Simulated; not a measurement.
# Hf started on an Al site in zincblende AlAs, 64 atoms, charge −1

Computed with DFT, PBEsol, PAW, plane waves.

Command:

```sh
dft run in.yaml --threads 8 --pin off --max-ram 118750MiB --runs-dir r --events-out ev --progress --plain --backend cuda --devices 0,
```

The input less its lattice and atoms:

```yaml
crystal:
  symmetry: { detect: false }
kpoints:
  mp_grid: { grid: [1, 1, 1], shift: [0.25, 0.25, 0.25] }
hamiltonian:
  xc: pbesol
total_charge: -1
scf:
  occupations: { method: fermi_dirac, width: 0.01 }
relax:
  f_tol: 0.03
  max_steps: 80
  escape_saddle: false
  adjacent_minimum: "off"
output:
  forces: true
  eigenvalues: true
  populations: true
  charged_corrections: { epsilon: 10.1 }
```

Start:

```
Al Hf As
1.0
    11.34820    0.00000    0.00000
     0.00000   11.34820    0.00000
     0.00000    0.00000   11.34820
Al Hf As
31 1 32
Direct
  0.99983 0.99927 0.00121
  0.00056 0.99843 0.49849
  0.99939 0.49820 0.99970
  0.99682 0.50052 0.49759
  0.49932 0.00159 0.00186
  0.50169 0.99932 0.50082
  0.50156 0.49931 0.00315
  0.25115 0.25081 0.00073
  0.25032 0.24940 0.49865
  0.24633 0.74913 0.00084
  0.25026 0.74950 0.49908
  0.74940 0.25141 0.00160
  0.75233 0.24744 0.49898
  0.74963 0.75054 0.99989
  0.74976 0.74841 0.50043
  0.24805 0.99815 0.25328
  0.25465 0.99992 0.75162
  0.24967 0.50150 0.25139
  0.24899 0.49924 0.75174
  0.74929 0.00032 0.25005
  0.74996 0.00173 0.75185
  0.74900 0.49966 0.25155
  0.74769 0.49711 0.74861
  0.99918 0.24916 0.24990
  0.00088 0.25183 0.75113
  0.00167 0.75314 0.25254
  0.99828 0.74986 0.75116
  0.50271 0.24801 0.24819
  0.49878 0.24817 0.75086
  0.49881 0.74947 0.25178
  0.49991 0.75124 0.74940
  0.50043 0.50092 0.50233
  0.12240 0.12411 0.12524
  0.12463 0.12741 0.61965
  0.12635 0.62440 0.12415
  0.11830 0.62425 0.62791
  0.62503 0.12723 0.12438
  0.62584 0.12585 0.62453
  0.62613 0.62544 0.12593
  0.62418 0.62315 0.62758
  0.37142 0.37290 0.12622
  0.37329 0.37155 0.62418
  0.37723 0.87728 0.12404
  0.37550 0.87215 0.62553
  0.87787 0.37502 0.12344
  0.87761 0.37241 0.62441
  0.87295 0.87566 0.12472
  0.87721 0.87521 0.62732
  0.37705 0.12613 0.37706
  0.37331 0.12525 0.87559
  0.37338 0.62827 0.37176
  0.37622 0.62176 0.87549
  0.87710 0.12569 0.37192
  0.87483 0.12837 0.87221
  0.87473 0.62313 0.37744
  0.87373 0.62782 0.87418
  0.12627 0.37475 0.37530
  0.12440 0.37436 0.87539
  0.12272 0.87422 0.37608
  0.12491 0.87142 0.87460
  0.62582 0.37554 0.37555
  0.62828 0.37445 0.87567
  0.62326 0.87118 0.37623
  0.62548 0.87362 0.87603
```

Steps:

```tsv
step	energy less the first (eV)	largest force component (eV/Å)
start	0.000	1.134
1	-0.600	0.285
2	-0.657	0.062
3	-0.660	0.018
```

A structure on the way, about -0.60 eV from the start:

```
Al Hf As
1.0
    11.34820    0.00000    0.00000
     0.00000   11.34820    0.00000
     0.00000    0.00000   11.34820
Al Hf As
31 1 32
Direct
  0.00126 0.99974 0.00084
  0.00043 0.99922 0.50077
  0.99966 0.49942 0.99965
  0.99985 0.50026 0.49929
  0.49904 0.99980 0.00102
  0.50068 0.99975 0.50017
  0.49982 0.50058 0.00056
  0.24960 0.24991 0.00131
  0.24525 0.24453 0.50085
  0.24752 0.75030 0.99983
  0.24609 0.75019 0.50093
  0.75102 0.24986 0.00041
  0.75158 0.24529 0.50072
  0.74939 0.74893 0.99999
  0.75370 0.75245 0.49766
  0.24877 0.00064 0.24991
  0.24954 0.00032 0.75074
  0.24536 0.50015 0.24658
  0.24660 0.50121 0.75247
  0.75047 0.99970 0.24927
  0.75020 0.00088 0.75111
  0.75058 0.50032 0.24699
  0.75256 0.49686 0.75371
  0.00132 0.24816 0.24950
  0.99992 0.24911 0.75084
  0.00106 0.75112 0.24970
  0.00063 0.74928 0.74945
  0.50093 0.24518 0.24679
  0.50089 0.24617 0.75187
  0.50014 0.75165 0.24744
  0.49777 0.75429 0.75389
  0.50056 0.50313 0.50360
  0.12537 0.12447 0.12480
  0.12318 0.12192 0.62784
  0.12276 0.62669 0.12330
  0.12417 0.62460 0.62539
  0.62680 0.12361 0.12319
  0.62518 0.12331 0.62586
  0.62454 0.62533 0.12509
  0.63443 0.63416 0.63583
  0.37515 0.37439 0.12531
  0.36703 0.36666 0.63115
  0.37370 0.87650 0.12443
  0.37388 0.87544 0.62525
  0.87753 0.37453 0.12489
  0.87602 0.37385 0.62476
  0.87474 0.87474 0.12428
  0.87577 0.87594 0.62664
  0.37506 0.12416 0.37588
  0.37390 0.12417 0.87647
  0.36796 0.63140 0.36705
  0.37411 0.62552 0.87612
  0.87692 0.12339 0.37427
  0.87610 0.12406 0.87600
  0.87658 0.62433 0.37394
  0.87601 0.62606 0.87562
  0.12517 0.37472 0.37549
  0.12414 0.37394 0.87619
  0.12384 0.87617 0.37485
  0.12447 0.87497 0.87466
  0.63089 0.36930 0.36931
  0.62501 0.37410 0.87712
  0.62524 0.87533 0.37435
  0.62588 0.87650 0.87694
```

End:

```xyz
64
Lattice="11.3482 0.0000 0.0000 0.0000 11.3482 0.0000 0.0000 0.0000 11.3482" Properties=species:S:1:pos:R:3 pbc="T T T"
Al    0.0012   11.3443    0.0022
Al   11.3474   11.3445    5.6770
Al    0.0013    5.6710    0.0031
Al   11.3446    5.6687    5.6725
Al    5.6730    0.0014    0.0070
Al    5.6735   11.3423    5.6746
Al    5.6728    5.6709    0.0009
Al    2.8309    2.8301    0.0066
Al    2.7974    2.7934    5.6756
Al    2.8311    8.5052    0.0039
Al    2.8047    8.5062    5.6767
Al    8.5098    2.8331    0.0074
Al    8.5099    2.8027    5.6740
Al    8.5053    8.4998    0.0032
Al    8.5389    8.5336    5.6521
Al    2.8301    0.0035    2.8360
Al    2.8329   11.3469    8.5129
Al    2.8019    5.6693    2.8070
Al    2.8070    5.6773    8.5199
Al    8.5089   11.3477    2.8372
Al    8.5059    0.0016    8.5121
Al    8.5071    5.6710    2.8141
Al    8.5399    5.6480    8.5429
Al    0.0079    2.8261    2.8343
Al    0.0005    2.8312    8.5126
Al    0.0034    8.5077    2.8374
Al    0.0020    8.5034    8.5077
Al    5.6766    2.8050    2.8131
Al    5.6817    2.8043    8.5185
Al    5.6787    8.5119    2.8114
Al    5.6546    8.5442    8.5461
Hf    5.7046    5.7178    5.7344
As    1.4191    1.4151    1.4206
As    1.4003    1.3988    7.1098
As    1.4041    7.1003    1.4099
As    1.4089    7.0879    7.0960
As    7.1030    1.4060    1.4130
As    7.0920    1.4075    7.0965
As    7.0912    7.0893    1.4163
As    7.1950    7.1952    7.2029
As    4.2582    4.2546    1.4212
As    4.1952    4.1896    7.1404
As    4.2533    9.9406    1.4166
As    4.2467    9.9280    7.0895
As    9.9445    4.2536    1.4191
As    9.9300    4.2438    7.0890
As    9.9295    9.9267    1.4222
As    9.9367    9.9370    7.0995
As    4.2588    1.4146    4.2614
As    4.2555    1.4106    9.9447
As    4.2057    7.1322    4.2003
As    4.2511    7.0877    9.9354
As    9.9447    1.4086    4.2574
As    9.9303    1.4187    9.9360
As    9.9326    7.0844    4.2496
As    9.9417    7.0925    9.9430
As    1.4173    4.2538    4.2617
As    1.4116    4.2535    9.9450
As    1.4110    9.9412    4.2598
As    1.4193    9.9268    9.9330
As    7.1284    4.2110    4.2156
As    7.0885    4.2473    9.9375
As    7.0884    9.9306    4.2522
As    7.0971    9.9420    9.9485
```

Self-consistency was reached.

Time: 6.7 s of wall time on one NVIDIA GB300 with 8 processor threads, on a host shared with other runs; peak host memory 2.1 GiB.

**Question.** How much energy did the relaxation gain, and which atom moved most?

**Answer.** 0.66 eV in 3 steps, from a start with small random displacements; atom 40 (As) moved 0.19 Å, the median atom 0.03 Å (drift of the whole cell removed).

The run had no spin, and a state with a moment may lie lower. The one k point has no symmetry partners, which can distort the end along one axis.
